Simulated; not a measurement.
Thermal properties of AlGaN$_{2}$ from its phonons

The calculation used DFT PBE, scalar-relativistic, plane waves, PAW. Plane waves to 420 eV; Γ-centred k mesh 12×12×6; fixed occupations. No spin polarisation. Phonons by linear response, acoustic sum rule imposed.

Equilibrium structure at this level:
```cif
data_structure
_symmetry_space_group_name_H-M 'P3m1'
_symmetry_Int_Tables_number 156
_cell_length_a 3.1722
_cell_length_b 3.1722
_cell_length_c 5.1429
_cell_angle_alpha 90.000
_cell_angle_beta 90.000
_cell_angle_gamma 120.000
_cell_volume 44.82
loop_
_atom_site_label
_atom_site_type_symbol
_atom_site_symmetry_multiplicity
_atom_site_Wyckoff_symbol
_atom_site_fract_x
_atom_site_fract_y
_atom_site_fract_z
_atom_site_occupancy
Al1 Al 1 b 0.33333 0.66667 0.44019 1
Ga1 Ga 1 c 0.66667 0.33333 0.93816 1
N1 N 1 c 0.66667 0.33333 0.55258 1
N2 N 1 b 0.33333 0.66667 0.06907 1
```

It was reached by relaxing an invented guess, and it needn't be the stable form of this composition. The q mesh is coarse, so values between its points are rough.

Force constants from linear response on a 3×3×1 q mesh, interpolated to a fine mesh.

Problem. Give the zero-point energy per atom.

Solution. 83.6 meV.

Problem. How large are the vibrational entropy and heat capacity at 300 K?

Solution. S = 1.69 k_B and C_V = 2.03 k_B per atom, 68 % of the Dulong–Petit value.

Problem. Tabulate them against temperature.

Solution.
```
T (K)  F_vib (meV/atom)  S (k_B/atom)  C_V (k_B/atom)
  100              82.9          0.30            0.61
  200              77.5          0.98            1.44
  300              65.9          1.69            2.03
  400              48.6          2.32            2.37
  500              26.1          2.87            2.56
  600              -0.7          3.35            2.68
  700             -31.5          3.77            2.76
  800             -65.6          4.14            2.81
  900            -102.8          4.48            2.85
 1000            -142.7          4.78            2.88
```

Timing: the PBE phonon run behind this took 7.2 min (wall time) on one thread of Intel Xeon 6975P-C (Granite Rapids), with a peak memory of 1.5 GiB. The command was `dft run input.yaml --threads 1 --pin off --max-ram 2560MiB --backend cpu --events-out ev --progress --plain --runs-dir out`. The host was shared, and the program was a development build.
